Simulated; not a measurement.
An input:

```yaml
crystal:
  lattice:
    - [2.8633085749, 0.0, 0.0]
    - [-1.4316542875, 2.4796979648, 0.0]
    - [0.0, 0.0, 9.5016109238]
  atoms:
    - { symbol: Al, position: [0.0, 1.0, 0.0] }
    - { symbol: Al, position: [0.0, 1.0, 0.5] }
    - { symbol: Al, position: [0.3333333333, 0.6666666667, 0.25] }
    - { symbol: Al, position: [0.6666666667, 0.3333333333, 0.75] }
hamiltonian:
  xc: rpbe
  pseudopotentials:
    kind: paw
    paw:
      Al: "pseudopotentials/Al.paw"
basis:
  ecutwfc: 420
  fft_grid_basis: typed
kpoints:
  mp_grid: { grid: [14, 14, 4], shift: [0, 0, 0] }
magnetization:
  spin_polarized: false
scf:
  occupations: { method: fermi_dirac, width: 0.1 }
  lower_state_search: "off"
output:
  stress: true
```

and its output:

```
Engine: dft, x86_64-unknown-linux-gnu
Pseudopotentials: kind: paw
Pseudopotential: Al, paw, valence charge 3, recommended cutoff 420 eV (normal) 
Functional definition: RPBE
  parameter kappa = 0.804
  parameter beta = 0.06672455060314922
  exchange = rpbe_x(kappa = kappa, mu = beta*pi^2/3)
  correlation = pbe_c(beta = beta)
Crystal: 4 atoms, lattice volume = 67.463 Å³
Basis set: ecut = 420 eV, 1315 PW (Γ)
Bands: 10, of which v1, the nominal top of the filled ones, is band 6 counted from 1 (5 counted from 0)
Symmetry: 24 space group operations
Space group: P63/mmc (ITA 194), of the structure as read, at distance tolerance 4.1e-5 Å
k-points: 72 of 784
Non-local potential: Al, projectors of the file, l = 0: 2, l = 1: 2, l = 2: 1
PAW form: soft (Blöchl's): semilocal exchange-correlation on the pseudo side does not see the compensation charge
PAW frozen core: Al, regenerated for the run's functional, and the local potential with it (the file was generated under x = pbe(κ = 0.804, μ = 0.2195149727645171), c = pbe(β = 0.06672455060314922))
PAW one-centre angular grid: Al, 110 points (default); XC on 64 Gauss nodes
Initial density: superposition of atomic densities (neutral atoms: chi_scale 0, normalization atom), corrected by the library's trained network
Initial wavefunctions: pseudopotential atomic-orbital guess
Functional: x = rpbe, c = pbe(β = 0.06672455060314922)
SCF iter   1: F=—  HF=-2161.744253 eV  |F-HF|=—  |Δ(HF+E_count)|=         —  Δρ=2.11e-3  dr2=2.88e-3  ethr=1.77e-3  ⟨swp⟩=6.9  Hψ=13665  notcnv=0  defer=10
automatic band count: the SCF goes on with 14 bands, as 10 were too few: the levels above may hold too much charge
SCF iter   2: F=—  HF=-2161.743833 eV  |F-HF|=—  |Δ(HF+E_count)|=   4.20e-4  Δρ=1.34e-3  dr2=1.19e-3  ethr=2.40e-5  ⟨swp⟩=1.0  Hψ=1585  notcnv=0  defer=11
SCF iter   3: F=—  HF=-2161.743545 eV  |F-HF|=—  |Δ(HF+E_count)|=   2.88e-4  Δρ=7.74e-5  dr2=9.43e-6  ethr=9.96e-6  ⟨swp⟩=1.5  Hψ=1104  notcnv=0  defer=11
SCF iter   4: F=—  HF=-2161.743543 eV  |F-HF|=—  |Δ(HF+E_count)|=   1.51e-6  Δρ=4.96e-5  dr2=7.93e-6  ethr=7.86e-8  ⟨swp⟩=2.1  Hψ=1243  notcnv=0  defer=11
iter 5 did not close the SCF: its close was put off for the readings that it lacked (scf_convergence_deferred on its scf_iter line)
SCF iter   5: F=-2161.743541 eV  HF=-2161.743541 eV  |F-HF|=1.85e-9  |Δ(HF+E_count)|=   2.18e-6  Δρ=2.90e-6  dr2=6.06e-9  ethr=6.61e-8  ⟨swp⟩=2.0  Hψ=1159  notcnv=0  defer=11
SCF iter   6: F=-2161.743541 eV  HF=-2161.743541 eV  |F-HF|=1.09e-11  |Δ(HF+E_count)|=   3.56e-9  Δρ=5.36e-7  dr2=1.69e-10  ethr=5.05e-11  ⟨swp⟩=1.7  Hψ=2724  notcnv=0
SCF 1 converged in 6 iterations: F = -2161.743541 eV  dr2 = 1.69e-10
SCF converged after 6 iterations
Free energy (F): -2161.743541 eV
Harris-Foulkes:  -2161.743541 eV  (|F-HF|=1.09e-11)
Internal energy: -2161.689201 eV  (E = F + TS)
E sigma→0 (E₀):  -2161.716371 eV
Entropy (-TS):   -0.054340 eV (-13.585 meV/atom)
Fermi energy:    7.834935 eV
--- Per-component energies (eV) ---
  E_band       = 41.500662
  E_kinetic    = 89.735063
  E_local      = 39.373587  (includes V_loc(G=0)·N_el)
  E_nonlocal   = 39.733415
  E_hartree    = 0.401794
  E_xc         = -158.787173
  E_vxc        = -114.610869  (∫ρ·V_xc dr)
  E_paw        = -1880.172938  (= ΣΔE_a)
  E_vpaw       = -13.534119  (= ΣTr[D̂ρ^β])
  E_aug_tail   = -0.000006  (compensation charges beyond the density's cutoff)
  E_ewald      = -291.903898
  E_core_change = -0.069045  (= ΣΔE_core)
  E_smearing   = -0.054340  (= −TS)
  E_closure    = 0.000000  (closes the sum)
  Σ components = -2161.743541   (vs F -2161.743541, Δ=0.00e0)
--- Stress (GPa, compression-positive) ---
       -0.106210       0.000000       0.000000
        0.000000      -0.106210       0.000000
        0.000000       0.000000       0.212757
  P = ⅓ Tr σ = 0.0001 GPa (0.001 kbar)
```

Time and hardware: the RPBE equation of state behind this (4 atoms in its input) took 1.6 s of wall time on 2 threads of Intel Xeon 6975P-C (Granite Rapids). The host was shared, and the program was a development build.
